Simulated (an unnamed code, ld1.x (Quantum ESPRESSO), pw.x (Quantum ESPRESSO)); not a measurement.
**From atom to crystal: TM potential for sulfur (S)**

```json
{
  "Element": "sulfur",
  "Generator": "ld1.x (Quantum ESPRESSO) 7.5",
  "Type": "norm-conserving Troullier–Martins (Kleinman–Bylander form)",
  "Functional": "PBE",
  "Relativity": "scalar-relativistic",
  "Frozen core": "[Ne]",
  "Valence charge": "6",
  "Reference configuration": "3s2 3p4",
  "Partial waves": "3s (bound): rc 1.40 bohr; 3p (bound): rc 1.30 bohr; 3d channel at 0.45 Ry: rc 1.55 bohr",
  "Local potential": "all-electron potential smoothed inside 1.00 bohr (lloc = -1)",
  "Core correction": "Bessel-smoothed model core, default radius (core density twice the valence density)"
}
```

Crystal test: bcc S in pw.x 7.5, no spin, 15³ k-points, Fermi–Dirac smearing 0.01 Ry, cutoffs 110/440 Ry. The reference is all-electron LAPW (unnamed code) with the same functional, mesh and smearing; V0 and B0 come from Birch–Murnaghan fits to the pressures at five volumes. Errors are pseudo minus all-electron; Δ is the rms difference of the E(V) curves that follow from these fits, minima aligned, over ±6 % about the mean V0. Mesh and smearing are coarse, so the numbers serve the comparison and aren't converged zero-temperature values; the lattice is a test structure that the element need not adopt.

| V (Å³/atom) | P all-electron (GPa) | P pseudo (GPa) |
| --- | --- | --- |
| 14.895 | 5.71 | 4.28 |
| 15.287 | 3.14 | 1.80 |
| 15.679 | 0.88 | -0.38 |
| 16.071 | -1.10 | -2.28 |
| 16.463 | -2.84 | -3.96 |

All-electron: a0 = 3.165 Å (V0 = 15.85 Å³/atom), B0 = 80.8 GPa.

Pseudopotential: mean pressure error (GPa): -1.26; a0 (Å): 3.149; a0 error (%): -0.51; B0 error (%): +2.7; Δ (meV/atom): 4.3. This is a poor potential for the solid. The logarithmic derivative shows an extra or strongly shifted pseudo pole above the reference energy (s near 0.43 Ry).

Task: At the middle volume, how do free energy and pressure move when the wave cutoff is lowered (ecutrho kept at four times it)?

Result:

```
cutoff (Ry)  shift of F (meV/atom)  shift of P (GPa)
         50                 +111.2             -2.89
         66                  +18.1             -0.56
         88                   +7.7             +0.18
```

The run at the middle volume (120 k-points, 6 iterations) took about 47 s on one core of a shared host (Neoverse-N1, 64 threads, 498 GiB, load 29).
